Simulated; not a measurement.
An input (plane waves, PAW) for ScB₂ in the AlB2-type structure that has something wrong with it:

```yaml
crystal:
  LATTICE:
    - [3.143716744643, 0.0, 0.0]
    - [-1.571858372321, 2.722538563163, 0.0]
    - [0.0, 0.0, 3.5202838158]
  atoms:
    - { symbol: Sc, position: [0.0, 0.0, 0.0] }
    - { symbol: B, position: [0.3333333333333, 0.6666666666667, 0.5] }
    - { symbol: B, position: [0.6666666666667, 0.3333333333333, 0.5] }
basis:
  ecutwfc: 420
  ecutrho_ratio: 4
kpoints:
  mp_grid: { grid: [12, 12, 10] }
hamiltonian:
  xc: pbe
scf:
  occupations: { method: gaussian, width: 0.05 }
  max_iter: 75
output:
  forces: true
  stress: true
```

Launched as:
```sh
dft run input.yaml --threads 2 --pin off --max-ram 2662MiB --backend cpu --events-out ev --progress --plain --runs-dir out
```

Problem. What is wrong with it?

Solution. A misspelt key. Against the sound input: crystal.lattice: "lattice" → "LATTICE" (the cap on iterations is only a precaution).

What the program printed:

```
Error: YAML parse error: error: line 2 column 3: unknown field `LATTICE`, expected one of checkpoint, saddle_side, structure_sha256, lattice, periodic, space_group, setting, atoms, reduce_to_primitive, conventional_axes, supercell, defects, symmetry, host
```

The input was refused before any iteration. It ran for 0.02 s on 2 threads of Arm Neoverse V1, with other jobs on the host, peak memory 0.019 GiB. The run before the change (PBE, 420 eV, 12×12×10 mesh) gave:

```tsv
run	P (GPa)	gap on the mesh (eV)	cell moment (μB)	largest force component (eV/Å)
sound	0.0	metal	–	0.000
```

The start was a prototype's sites filled with these elements; the Crystallography Open Database holds the compound in this structure.

Of that run: The cell is a metal with an odd number of electrons, and spin polarisation wasn't tried.
